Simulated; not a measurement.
Notes on CSe

```yaml
crystal:
  lattice:
    - [0.00000, 2.45196, 2.45196]
    - [2.45196, 0.00000, 2.45196]
    - [2.45196, 2.45196, 0.00000]
  atoms:
    - { symbol: C, position: [0.50000, 0.50000, 0.50000] }
    - { symbol: Se, position: [0.00000, 0.00000, 0.00000] }
```

Single point with PBE, no spin polarisation. Cutoff 420 eV, PAW datasets, 12×12×12 Γ-centred k mesh, fermi-dirac filling (width 0.1 eV).

(1) Is it stable against the elements?

(2) What happens at the Fermi level?

(3) Describe some of the short contacts.

(4) What does the stress say?

Origin: a known structure type with other elements, at an estimated volume, so it need not be a known compound.

Results:

(1) 2.07 eV an atom against the elements' usual phases (free molecules for gases, crystals otherwise, with no correction for O₂ or N₂), so at this geometry it isn't bound against them. Relaxing would lower it.

(2) It is a metal, with about 0.34 states/eV a cell as the mean within 0.25 eV of the Fermi level, mostly C p (44 %) and Se p (41 %).

(3) C–Se at 2.45 Å: least valence density 0.39 e/Å³ and ELF 0.54 there. Both are smooth PAW fields, read partly inside the augmentation spheres.

(4) The pressure is -14.1 GPa (compression positive), so with the atoms held at these fractions the cell would first shrink.

The run behind this (2 atoms in its input) took 13 s (wall time) on one thread (processor not recorded). The program was a development build.
